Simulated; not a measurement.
A set of 12 reactions (hydrogenolysis), with CCSD(T)/CBS values in kJ/mol:

| reaction | ΔE |
| --- | --- |
| `CC(F)C(F)(F)F` + H₂ → `CC(F)C(F)F` + H–F | -53.1 |
| `BN([SiH3])[SiH2][SiH3]` + H₂ → `BN([SiH3])[SiH3]` + SiH₄ | -20.5 |
| `OCCCCCO` + H₂ → `CCCCCO` + H₂O | -109.5 |
| `CCCCCCCCC` + H₂ → `CCCCCCCC` + CH₄ | -69.5 |
| `CC(F)C(F)(F)F` + H₂ → `CCC(F)(F)F` + H–F | -112.5 |
| `C[Si](F)(Cl)I` + H₂ → `F[SiH](Cl)I` + CH₄ | -7.0 |
| `NCC(F)(F)F` + H₂ → `NCC(F)F` + H–F | -53.7 |
| `OCCCCCO` + H₂ → `CCO` + `CCCO` | -62.2 |
| `C[Si](F)(Cl)I` + H₂ → `C[SiH](F)Cl` + HI | 68.3 |
| `C=CC[SiH2]Cl` + H₂ → `C=CC[SiH3]` + HCl | 82.9 |
| `OCCCCCO` + H₂ → `CCCCO` + CH₃OH | -50.2 |
| `C=CC[SiH2]Cl` + H₂ → `C[SiH2]Cl` + `C=C` | -54.1 |

Gas-phase electronic energies from the program, PBE0-D4/def2-TZVP geometries. CBS: MP2 limit from def2 TZ/QZ plus the TZ coupled-cluster correction, frozen cores. This one scheme is used for every species. DFT in def2-TZVPP. B3LYP here is the variant with VWN-RPA as its local correlation; programs differ in this. Elements past krypton have def2 core potentials. For I outer-core shells are correlated without core-valence functions, which leaves a few kJ/mol of doubt a bond. Each species was taken in one conformer, which may not be the lowest.

(1) Give the mean, mean absolute and largest difference (level minus CCSD(T)/CBS, kJ/mol) for: B3LYP-D4, ωB97X-V, ωB97M-V, B2PLYP, r2SCAN, PBE0, HF/def2-TZVPP, MP2/def2-TZVPP, SCS-MP2/def2-TZVPP, CCSD/def2-TZVPP, HF/def2-QZVPP, SCS-MP2/def2-QZVPP, HF/CBS(def2), MP2/CBS(def2). (Estimate.)

The largest T1 diagnostic in the set is 0.013, for `BN([SiH3])[SiH2][SiH3]` (customary mark 0.02).

CCSD(T)/CBS is a level of theory with its own doubt, and the functionals carry their triple-zeta basis error, so these figures describe this set and don't rank the functionals.

Results:

(1) The program gave:
```csv
level,mean,mean absolute,largest
B3LYP-D4,0.8,4.9,12.1
ωB97X-V,2.7,6.0,15.1
ωB97M-V,2.7,5.0,14.1
B2PLYP,-4.4,7.5,-11.3
r2SCAN,4.4,7.1,21.1
PBE0,-2.9,6.6,-11.6
HF/def2-TZVPP,-16.6,19.7,-37.6
MP2/def2-TZVPP,2.1,3.2,6.3
SCS-MP2/def2-TZVPP,-1.8,3.2,-11.5
CCSD/def2-TZVPP,-4.9,5.9,-17.0
HF/def2-QZVPP,-16.8,19.8,-38.1
SCS-MP2/def2-QZVPP,-1.7,2.1,-9.8
HF/CBS(def2),-16.9,19.8,-38.2
MP2/CBS(def2),2.7,5.7,15.9
```

Wall times of runs on species here (2 to 29 atoms): PBE0-D4/def2-TZVPP single point (29 runs), 0.05 to 6 s each on 2 to 6 threads, plus one NVIDIA H100 GPU for 4 of the runs; B97M-V/def2-TZVPP single point (28 runs), 0.15 to 17 s each on 2 to 6 threads, plus one NVIDIA H100 GPU for 4 of the runs; PBE0-D4/def2-TZVP relaxation (29 runs), 0.15 s to 1.9 min each on 2 to 6 threads, plus one NVIDIA H100 GPU for 5 of the runs; PBE0-D4/def2-TZVP vibrational analysis (24 runs), 0.15 s to 5.3 min each on 2 to 4 threads, plus one NVIDIA H100 GPU for one of the runs. They ran on various AMD EPYC, Arm Neoverse and Intel Xeon processors (where recorded). Some hosts and some GPUs were shared, and the program was a development build.
